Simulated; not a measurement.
Rocksalt SrO, relaxed with r2SCAN, was run under altered settings. All numbers are computed, without spin polarisation but where a row says otherwise.

```
CELL_PARAMETERS angstrom
0.00000 2.57989 2.57989
2.57989 0.00000 2.57989
2.57989 2.57989 0.00000
ATOMIC_POSITIONS crystal
Sr 0.00000 0.00000 0.00000
O 0.50000 0.50000 0.50000
```

The base run's other keys:
```yaml
kpoints:
  mp_grid: { grid: [6, 6, 6] }
hamiltonian:
  xc: pbe
scf:
  occupations: { method: fixed }
  n_extra_bands: 4
```

It takes 6 iterations with 645 plane waves at 420 eV and 16 k points, and leaves a mean stress of +1.81 GPa. The gap over this mesh is 3.317 eV.

Outcomes, with energy and stress as changes against the base:
```tsv
setting	outcome	ΔF (meV/atom)	Δ mean stress (GPa)	gap on the mesh (eV)	iterations
scf.occupations: methfessel_paxton 1.5	converged	+16.4	-0.33	3.287	6
basis.ecutwfc: 300	converged, warned	+218	-0.26	3.326	6
scf.mixing.preconditioner: kerker	converged	0.0	0.00	3.317	6
scf.occupations: methfessel_paxton 0.05	converged	0.0	0.00	3.317	7
kpoints.mp_grid.grid: [2, 2, 2]	converged	+96	+0.36	3.116	6
hamiltonian.dispersion: d3bj	converged	-243	-2.35	3.317	6
scf.mixing.beta: 1.0	converged	0.0	0.00	3.317	6
basis.ecutwfc: 40	converged, warned	+107500	-731.52	none	8
kpoints.mp_grid.grid: [4, 4, 4]	converged	+1.5	+0.02	3.312	7
hamiltonian.xc: pw91	refused	–	–	–	–
hamiltonian.xc: r2scan (cutoff then 500 eV)	converged	–	-1.81	3.799	7
```
A dash marks a value that wasn't obtained or can't be compared. Stress is positive in compression.

- basis.ecutwfc: 300. 411 plane waves in place of 645. The free energy moves by +218 meV an atom, the mean stress by -0.26 GPa and the gap on the mesh by +0.009 eV (to 3.326). The basis is too small: these are errors of the cutoff. Warned: cutoff below recommended.
- hamiltonian.dispersion: d3bj. The free energy moves by -243 meV an atom, the mean stress by -2.35 GPa and the gap on the mesh by 0.000 eV (to 3.317). A pairwise correction adds to energy, forces and stress and leaves the bands alone.
- basis.ecutwfc: 40. 15 plane waves in place of 645. The free energy moves by +107500 meV an atom, the mean stress by -731.52 GPa and the gap on the mesh by -4.071 eV (no gap is left). The basis is too small: these are errors of the cutoff. Warned: band overlap at count, cutoff below recommended, metallic iterate.
- hamiltonian.xc: pw91. It is rejected at once. Error: YAML parse error: line 12 column 7: hamiltonian.xc: unknown variant `pw91`, expected one of […]
- hamiltonian.xc: r2scan. The cutoff follows the functional, from 420 to 500 eV. The mean stress moves by -1.81 GPa and the gap on the mesh by +0.482 eV (to 3.799). It's another functional on the same cell, so totals aren't comparable.

Within 1 meV an atom, 0.1 GPa and 0.005 eV of the base stay: scf.mixing.preconditioner: kerker; scf.occupations: methfessel_paxton 0.05; scf.mixing.beta: 1.0.

Run times: 11 of the runs behind this (inputs of 2 atoms) took 1.1 to 2.9 s of wall time each (median 1.8 s), on 4 threads (processor not recorded). Among them: PBE single point, 2.1 s. Launch command: `dft run input.yaml --threads 4 --pin off --max-ram 3686MiB --backend cpu --events-out ev --progress --plain --runs-dir out`. The program was a development build.
